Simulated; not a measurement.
## Ti4AlN3: experiment and calculation

**What was measured.**

From a printed reference work (monograph), for a powder of Ti4AlN3: bulk modulus 216 GPa.

The calculation below tries to reproduce these values; the comparison stands at the end.

Level of theory: DFT PBE, scalar-relativistic, plane waves, PAW.

Settings: cutoff 420 eV, Γ-centred mesh 12×12×2 on the computed 16-atom cell, Gaussian smearing of 0.10 eV; no spin polarisation.

Relaxed structure:

```
Ti Al N
1.0
     2.99294    0.00000    0.00000
    -1.49647    2.59196    0.00000
     0.00000    0.00000   23.46609
Ti Al N
8 2 6
Cartesian
  0.0000 0.0000 8.1149
  0.0000 1.7280 10.4700
  0.0000 0.0000 15.3512
  1.4965 0.8640 12.9961
  0.0000 0.0000 19.8479
  1.4965 0.8640 22.2030
  0.0000 0.0000 3.6182
  0.0000 1.7280 1.2631
  1.4965 0.8640 17.5996
  0.0000 1.7280 5.8665
  1.4965 0.8640 9.2572
  0.0000 1.7280 14.2089
  0.0000 0.0000 11.7330
  0.0000 1.7280 20.9902
  1.4965 0.8640 2.4759
  0.0000 0.0000 0.0000
```

* Space group: P6_3/mmc (No. 194)
* Volume per atom: 76.8 bohr³
* Formation energy from the elements' standard states (uncorrected): -1.467 eV/atom
* Kohn–Sham band gap: none (metal)
* Density of states at the Fermi level: 2.2 states/eV per cell
* Orbital (Löwdin) character within 0.5 eV of the Fermi level: Ti 3d 86 %
* Bulk modulus: 197 GPa
* Its pressure derivative: 4.4

A measured bulk modulus of Ti4AlN3 is 216 GPa (powder; a printed reference work (monograph)); the calculated 197 GPa falls short of it by 9.0 %. The calculation is for 0 K without zero-point motion.

The cell was found from a proposed guess, not taken from experiment. Löwdin shares on free-atom orbitals overweight diffuse shells.

Wall-clock times with 16 atoms in the input, where recorded: PBE single point, 2.9 min; PBE cell relaxation (2 runs), 1.8 to 4.4 min each. They ran on one thread of Arm Neoverse V2. Launch command: `dft run input.yaml --threads 1 --pin off --max-ram 2560MiB --backend cpu --events-out ev --progress --plain --runs-dir out`. This isn't a like-for-like benchmark. The hosts were shared with other jobs. The program was a development build.
